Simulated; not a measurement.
These are results of DFT PBE, scalar-relativistic, plane waves, PAW, not measurements. Settings: cutoff 420 eV, Γ-centred meshes spaced at most about 0.3 Å⁻¹, and about 0.25 Å⁻¹ or finer for metals (2π included), Gaussian smearing. Spin is collinear in cells that carry moments; the others ran without spin or lost their moments.

Each guess is relaxed in cell and atoms at zero pressure, on a coarse mesh first where it starts far from rest and then on a converged one. The steps can't lower the symmetry of the start, but it can rise. Energies are static (0 K, no zero-point motion).

Two unrelaxed guesses for CaSc2:

A.

```
Ca Sc
1.0
     0.00000    3.34992    3.34992
     3.34992    0.00000    3.34992
     3.34992    3.34992    0.00000
Ca Sc
1 2
Direct
  0.00000 0.00000 0.00000
  0.25000 0.25000 0.25000
  0.75000 0.75000 0.75000
```

B.

```
Ca Sc
1.0
     4.18159    0.00000    0.00000
    -2.09080    3.62137    0.00000
     0.00000    0.00000    4.18257
Ca Sc
1 2
Direct
  0.00000 0.00000 0.00000
  0.33333 0.66667 0.50000
  0.66667 0.33333 0.50000
```

Problem. Where do they end, and which end is lower?

Solution. B ends lower, by 0.71 eV/atom. A: Fm-3m at 25.1 Å³/atom → Fm-3m (fluorite type) at 34.6 Å³/atom; B: P6/mmm at 21.1 Å³/atom → P6/mmm at 29.4 Å³/atom. Counting all near atoms (those within 1.25 times the shortest distance at each site; a plus sign parts nearer from farther groups), the end of A has Ca 8, Sc 4+6 and the end of B has Ca 14, Sc 11. End of A. Conventional cell: a = 7.457 Å. Ca has 8 Sc at 3.23 Å; Sc has 4 Ca at 3.23 Å and 6 Sc at 3.73 Å. End of B. Conventional cell: a = 5.526 Å, c = 3.334 Å. Ca is surrounded by 2 Ca at 3.33 Å and 12 Sc at 3.60 Å; Sc has 5 Sc at 3.19–3.33 Å and 6 Ca at 3.60 Å.

Ends held by symmetry can be saddle points. Neither end is the lowest form computed: that has space group R-3m (No. 166) and lies 120 meV/atom below the better end. Even the lowest of the cells shown lies +0.28 eV/atom against the elements. The magnetic state reached may not be the lowest. Some types were kept out of the candidates beforehand, so the set may lack a known form.
